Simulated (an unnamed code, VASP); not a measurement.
**Ir in VASP and in the unnamed code**

Contents of INCAR:

```
SYSTEM = Ir
PREC     = Accurate       ! precision mode
ENCUT    = 600            ! plane-wave cutoff, eV
EDIFF    = 1E-7           ! SCF threshold, eV
ISMEAR   = 0              ! smearing method
SIGMA    = 0.1            ! smearing width, eV
LREAL    = .FALSE.        ! projectors in reciprocal space
LASPH    = .TRUE.         ! aspherical terms in the spheres
NELM     = 100            ! most SCF steps
ALGO     = Normal         ! electronic algorithm
ISIF     = 3              ! what is computed and relaxed
LWAVE    = .FALSE.        ! write WAVECAR
LCHARG   = .FALSE.        ! write CHGCAR
GGA      = PE             ! functional
IBRION   = 2              ! ionic algorithm
NSW      = 90             ! ionic steps
EDIFFG   = -0.04          ! ionic threshold
```

KPOINTS

```
regular mesh
0
G
  4 4 4
  0 0 0
```

POSCAR

```
Ir
1.0
   -3.1624516543      3.1624516543      3.1624516543
    3.1624516543     -3.1624516543      3.1624516543
    3.1624516543      3.1624516543     -3.1624516543
Ir
8
Direct
    0.2060000000      0.2060000000      0.2060000000
    0.5000000000      0.0000000000      0.2940000000
    0.2940000000      0.5000000000      0.0000000000
    0.0000000000      0.2940000000      0.5000000000
    0.7940000000      0.7940000000      0.7940000000
    0.5000000000      0.0000000000      0.7060000000
    0.7060000000      0.5000000000      0.0000000000
    0.0000000000      0.7060000000      0.5000000000
```

Input for the unnamed code:

```yaml
crystal:
  lattice:
    - [-3.1624516543, 3.1624516543, 3.1624516543]
    - [3.1624516543, -3.1624516543, 3.1624516543]
    - [3.1624516543, 3.1624516543, -3.1624516543]
  atoms:
    - { symbol: Ir, position: [0.206, 0.206, 0.206] }
    - { symbol: Ir, position: [0.5, 0.0, 0.294] }
    - { symbol: Ir, position: [0.294, 0.5, 0.0] }
    - { symbol: Ir, position: [0.0, 0.294, 0.5] }
    - { symbol: Ir, position: [0.794, 0.794, 0.794] }
    - { symbol: Ir, position: [0.5, 0.0, 0.706] }
    - { symbol: Ir, position: [0.706, 0.5, 0.0] }
    - { symbol: Ir, position: [0.0, 0.706, 0.5] }
basis:
  ecutwfc: 420
kpoints:
  mp_grid: { grid: [4, 4, 4] }
hamiltonian:
  xc: pbe
scf:
  occupations: { method: gaussian, width: 0.1 }
  lower_state_search: "off"
output:
  forces: true
  stress: true
  eigenvalues: true
relax:
  adjacent_minimum: "off"
  f_tol: 0.04
  max_steps: 70
  cell: { stress_tol: 0.4 }
```

Alike in both runs: task relaxation of cell and atoms; functional PBE; k mesh 4 × 4 × 4; occupations gaussian, width 0.1 eV; no spin polarisation.

|  | VASP | unnamed code |
| --- | --- | --- |
| version | VASP 6.6.1 | unnamed code |
| potentials or method | VASP PAW PBE potentials, release 64 (Ir) | scalar-relativistic, plane waves, PAW |
| plane-wave cutoff (eV) | 600 | 420 |
| valence electrons in the cell | 72 | 136 |

The unnamed code gave:

```
gap on the k mesh at the Fermi level, each at its own relaxed structure (eV) : none
relaxed volume (Å³/atom)                                                     : 18.54
relaxed cell length with the largest relative difference (Å)                 : 5.776
energy change over the relaxation (meV/atom)                                 : -848
```

Estimate VASP's values.

gap on the k mesh at the Fermi level, each at its own relaxed structure (eV): none; relaxed volume (Å³/atom): 18.51; relaxed cell length with the largest relative difference (Å): 5.772; energy change over the relaxation (meV/atom): -827.

A gap of «none» marks a metal or a gap that the smearing closes. The two sets of potentials don't hold the same shells in valence.

Caveats: the volume moved by over 15 %. The runs have no spin-orbit coupling, so splittings on Ir are missing.
